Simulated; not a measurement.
All cells below were computed with r2SCAN (plane-wave PAW, no spin polarisation, atoms fixed as given).

**Question.** Which of them gave these results: no gap, pressure 7.4 GPa, largest force 1.32 eV/Å, largest positive Bader charge +2.19 e?
A.
LiIn2As2 (500 eV, 10×10×2 mesh on the cell that ran, as a rule the primitive one, fermi-dirac 0.1 eV)
Space group P6_3/mmc (No. 194). a = 3.928 Å, b = 3.928 Å, c = 17.087 Å, α = 90.00°, β = 90.00°, γ = 120.00°
```
atom  site  symmetry       x       y       z
  Li    2a      -3m.  0.0000  0.0000  0.0000
  In    4f       3m.  0.6667  0.3333  0.8275
  As    4f       3m.  0.3333  0.6667  0.8912
```
B.
LiLaO3 (500 eV, 7×7×7 mesh on the cell that ran, as a rule the primitive one, fermi-dirac 0.1 eV)
```
Li La O
1.0
     2.83849    4.91641    0.00000
    -2.83849    4.91641    0.00000
     0.00000   -3.27761    5.06052
Li La O
2 2 6
Direct
  0.28080 0.28080 0.84240
  0.78080 0.78080 0.34240
  0.00090 0.00090 0.00270
  0.50090 0.50090 0.50270
  0.11927 0.36370 0.20940
  0.72643 0.11927 0.20940
  0.36370 0.72643 0.20940
  0.22643 0.86370 0.70940
  0.86370 0.61927 0.70940
  0.61927 0.22643 0.70940
```
C.
HgSeI (500 eV, 5×7×4 mesh on the cell that ran, as a rule the primitive one, fermi-dirac 0.1 eV)
Space group P2_1/m (No. 11). a = 6.725 Å, b = 4.609 Å, c = 9.413 Å, α = 90.00°, β = 91.33°, γ = 90.00°
| atom | site | symmetry | x | y | z |
| --- | --- | --- | --- | --- | --- |
| Hg | 2e | m | 0.0490 | 0.2500 | 0.2020 |
| I | 2e | m | 0.7370 | 0.2500 | 0.0270 |
| Se | 2e | m | 0.3510 | 0.2500 | 0.3640 |

**Answer.** B. The others gave LiIn2As2: no gap, 9.3 GPa; HgSeI: no gap, -1.0 GPa.

Origins: LiLaO3, a known structure type with other elements, at an estimated volume; LiIn2As2, a known structure type with other elements, at an estimated volume; HgSeI, a known structure type with other elements, at an estimated volume. Caveats for one or more cells: many states at the Fermi level without spin polarisation, so a magnetic state may lie lower.

Run times: 3 timed runs behind this (inputs of 6 to 10 atoms) took 92 s to 2.9 min of wall time each, on one thread (processor not recorded). The program was a development build.
